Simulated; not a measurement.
**Structure relaxation of BaZnSbF**

Level of theory: DFT PBE, scalar-relativistic, plane waves, PAW. Cutoff 420 eV, Γ-centred k mesh, Gaussian smearing, no spin polarisation in the final step.

The start is a random cell of BaZnSbF without symmetry, drawn with lower limits on the distances.

```xyz
4
Lattice="3.6790 0.0000 0.0000 1.2686 4.7645 0.0000 0.7988 1.9979 5.7626" Properties=species:S:1:pos:R:3 pbc="T T T"
Ba    2.6594    3.9313    4.0902
Zn    1.3308    2.9213    2.6183
Sb    1.2325    3.2787    0.1248
F     3.2049    3.1379    1.6390
```

Cell and atoms relax at zero pressure; the relaxation can't lower the symmetry of the start. After a coarse first stage the cell is made exact in the group found at 0.06 Å.

Energies over the elements count from the elements' standard structures at the same level (F₂ as a molecule), with no empirical corrections.

Task: Describe the relaxed structure.

Result: It ends in P-6m2 (No. 187). Conventional cell: a = 4.528 Å, c = 5.868 Å. Ba has 3 F at 2.61 Å; Zn has 3 Sb at 2.61 Å and 2 F at 2.93 Å; Sb is coordinated by 3 Zn at 2.61 Å; F is coordinated by 3 Ba at 2.61 Å and 2 Zn at 2.93 Å.

```
Ba Zn Sb F
1.0
     4.52795    0.00000    0.00000
    -2.26398    3.92132    0.00000
     0.00000    0.00000    5.86833
Ba Zn Sb F
1 1 1 1
Cartesian
  0.0000 0.0000 0.0000
  2.2640 1.3071 2.9342
  0.0000 2.6142 2.9342
  2.2640 1.3071 0.0000
```

Task: What are its volume, energy, density and gap?

Result: The volume per atom is 26.05 Å³, the density is 5.47 g/cm³ and the energy over the elements is -1.745 eV/atom. The gap on the 6×6×6 mesh is 0.70 eV.

The final run used a 6×6×6 mesh on its 4-atom cell and 0.02 eV smearing. Spin–orbit coupling is left out. Symmetry constrained the relaxation, so the result can be a saddle point. The steps took roughly 12 core-minutes in all.